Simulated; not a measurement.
# Two states of CuNiS2

```yaml
crystal:
  lattice:
    - [0.00512, 5.09351, -0.10287]
    - [4.80657, 0.00512, 0.13315]
    - [2.27499, 2.65042, -5.21800]
  atoms:
    - { symbol: Cu, position: [0.00568, 0.98306, 0.00182] }
    - { symbol: Cu, position: [0.76813, 0.26121, 0.48387] }
    - { symbol: Ni, position: [0.49219, 0.51189, 0.98178] }
    - { symbol: Ni, position: [0.23752, 0.74028, 0.49079] }
    - { symbol: S, position: [0.37809, 0.40066, 0.74470] }
    - { symbol: S, position: [0.59496, 0.12911, 0.23921] }
    - { symbol: S, position: [0.86225, 0.87082, 0.75153] }
    - { symbol: S, position: [0.14306, 0.61804, 0.25253] }
```

Level: r2SCAN; 500 eV; 4×4×4 (shifted by 0, 0.5, 0.5 steps) mesh; fermi-dirac occupations (width 0.1 eV); the program, fixed geometry.

State A: no moments (collinear spin). State B: Ni3 down, Ni4 up (collinear spin).

Task: Which state is lower, and how do they differ?

Result: They are level within 1 meV an atom.

```
state  free energy (meV/atom)  largest moment in a small sphere (μB)  net moment (μB/cell)  gap on mesh (eV)  pressure (GPa)  largest force (eV/Å)
    A                     0.5                                   0.00                  0.00             metal             4.5                  1.83
    B                     0.0                                   0.45                  0.10             metal             4.9                  1.86
```

Origin: a cell with some sites substituted, so it need not be a known compound. Caveats: semilocal functionals often miss the gap of such magnets; the k mesh is coarse if the cell is a metal; atoms or cell far from equilibrium.

Cost: of two timed runs behind this (inputs of 8 atoms), the shorter took 8 min of wall time and the longer 23 min, on one thread (processor not recorded). The program was a development build.
